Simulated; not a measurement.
What DFT gives for Mo₃Os

```
Os Mo
1.0
     4.24084    0.00000    0.00000
     0.00000    4.24084    0.00000
     0.00000    0.00000    4.24084
Os Mo
1 3
Direct
  0.00000 0.00000 0.00000
  0.00000 0.50000 0.50000
  0.50000 0.00000 0.50000
  0.50000 0.50000 0.00000
```

Method: PBE, no spin polarisation; PAW, plane waves to 420 eV, 8×8×8 Γ-centred mesh, fermi-dirac occupations (width 0.1 eV), atoms fixed.

(1) What is the formation energy?

(2) Are the atoms at rest?

(3) Describe some of the short contacts.

(4) Which element gives electrons and which takes them?

(5) Metal or insulator?

Origin: a known structure type with other elements, at an estimated volume, so it need not be a known compound. Caveats: many states at the Fermi level without spin polarisation, so a magnetic state may lie lower; atoms or cell far from equilibrium.

Answers

(1) 0.70 eV an atom against the elements' usual phases (free molecules for gases, crystals otherwise, with no correction for O₂ or N₂), so at this geometry it isn't bound against them. Relaxing would lower it.

(2) The forces vanish by the symmetry of the sites.

(3) Os–Mo at 3.00 Å: least valence density 0.27 e/Å³ and ELF 0.34 there. Mo–Mo at 3.00 Å: least valence density 0.25 e/Å³ and ELF 0.33 there. Both are smooth PAW fields, read partly inside the augmentation spheres.

(4) Bader charges in e: Mo +0.33, Os -0.99. In the mean Mo gives up most and Os takes most.

(5) It is a metal, with about 5.7 states/eV a cell as the mean within 0.25 eV of the Fermi level, mostly Mo d (69 %) and Os d (21 %).

Timing: the run behind this (4 atoms in its input) needed 21 s (wall time) on one thread (processor not recorded). The program was a development build.
